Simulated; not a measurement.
Notes on LuSi$_{2}$Ir$_{2}$

```
CELL_PARAMETERS angstrom
0.00000 4.16007 0.00000
4.16007 0.00000 0.00000
2.08004 2.08004 -4.73620
ATOMIC_POSITIONS crystal
Lu 0.00000 0.00000 0.00000
Si 0.37800 0.37800 0.24400
Si 0.62200 0.62200 0.75600
Ir 0.75000 0.25000 0.50000
Ir 0.25000 0.75000 0.50000
```

Single point with r2SCAN, no spin polarisation. Cutoff 500 eV, PAW datasets, 9×9×9 Γ-centred k mesh, fermi-dirac filling (width 0.1 eV).

- Stress: The pressure is -4.3 GPa (compression positive), so with the atoms held at these fractions the cell would first shrink. The principal stresses -9.2, -9.2, 5.5 GPa differ, so its shape would change too.
- Formation energy: -1.09 eV an atom against the elements' usual phases (free molecules for gases, crystals otherwise, with no correction for O₂ or N₂), so it is bound against them; other compounds may still compete. Relaxing would lower it.
- Charges: Bader charges in e: Lu +1.80, Si +0.78, Ir -1.68. In the mean Lu gives up most and Ir takes most.
- Electronic structure: It is a metal, with about 1.7 states/eV a cell as the mean within 0.25 eV of the Fermi level, mostly Ir d (39 %), Lu d (25 %) and Si p (22 %).
- Forces: The largest is on Si2 (and as large on other atoms): 0.06 eV/Å, components (0.00, 0.00, -0.06). It makes 180° with the line to a nearest neighbour, Si3 at 2.31 Å, pointing away from it.

Origin: a known structure type with other elements, at an estimated volume, so it need not be a known compound.

Cost: the run behind this (5 atoms in its input) took 59 s (wall time) on one thread (processor not recorded). The program was a development build.
